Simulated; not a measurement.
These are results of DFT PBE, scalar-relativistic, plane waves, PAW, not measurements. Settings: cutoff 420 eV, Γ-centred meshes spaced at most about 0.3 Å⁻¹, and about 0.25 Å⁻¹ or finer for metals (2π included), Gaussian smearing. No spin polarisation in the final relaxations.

These are static total energies at zero pressure. All come from trial cells, and lower structures may exist.

Problem. Which of these relaxed structures of SnGeTe₃ is the lowest in energy?
A.

```xyz
5
Lattice="4.0801 2.3557 3.1270 -4.0801 2.3557 3.1270 0.0000 -4.7113 3.1270" Properties=species:S:1:pos:R:3 pbc="T T T"
Sn    0.0000    0.0000    4.6905
Ge    0.0000    0.0000    0.0000
Te   -1.5425   -2.6717    4.6905
Te    3.0850    0.0000    4.6905
Te   -1.5425    2.6717    4.6905
```

B.

```xyz
5
Lattice="3.3856 1.9547 4.3869 -3.3856 1.9547 4.3869 0.0000 -3.9094 4.3869" Properties=species:S:1:pos:R:3 pbc="T T T"
Sn    0.0000    0.0000    0.0000
Ge    0.0000    0.0000    6.5803
Te   -1.6928   -0.9773    4.3869
Te    1.6928   -0.9773    4.3869
Te    0.0000    1.9547    4.3869
```

C.

```xyz
5
Lattice="5.4412 0.0000 0.0000 0.0000 5.4412 0.0000 0.0000 0.0000 5.4412" Properties=species:S:1:pos:R:3 pbc="T T T"
Sn    0.0000    0.0000    0.0000
Ge    2.7206    2.7206    2.7206
Te    0.0000    2.7206    2.7206
Te    2.7206    0.0000    2.7206
Te    2.7206    2.7206    0.0000
```

D.

```xyz
5
Lattice="5.2027 0.0000 0.0000 0.0000 5.2027 0.0000 0.0000 0.0000 6.4919" Properties=species:S:1:pos:R:3 pbc="T T T"
Sn    0.0000    0.0000    0.7693
Ge    2.6014    2.6014    3.6690
Te    2.6014    0.0000    2.5663
Te    2.6014    2.6014    6.2536
Te    0.0000    2.6014    2.5663
```

Solution. D. It has space group P4mm (No. 99); the next, A, with space group R32 (No. 155), lies 65 meV/atom higher. Counting Te atoms around Ge and Sn (those within 1.25 times the shortest such distance or 1.15 times the sum of covalent radii, 1.27 where that leaves under three; a plus sign parts nearer from farther groups), the lowest has Sn 4+4, Ge 1+4 and the next has Sn 3, Ge 6. Even the lowest lies +0.05 eV/atom against the elements.

Weakly bound directions are ill-defined at this level, which has no dispersion term (P4mm), and this can change margins and order among such cells. These runs have no spin–orbit coupling, which can matter for Te. Cells relaxed within their symmetry can be saddle points. Some structure types and database cells were kept out of the candidates from the start, so a known form may be missing.

Run times: 4 of the runs behind this (PBE cell relaxation; inputs of 5 atoms) took 1.7 to 8.4 min of wall time each, on one thread of Intel Xeon at 2.5 GHz (Skylake/Cascade Lake). Launch command: `dft run input.yaml --threads 1 --pin off --max-ram 2560MiB --backend cpu --events-out ev --progress --plain --runs-dir out`. The hosts were shared, so the times are rough. The program was a development build.
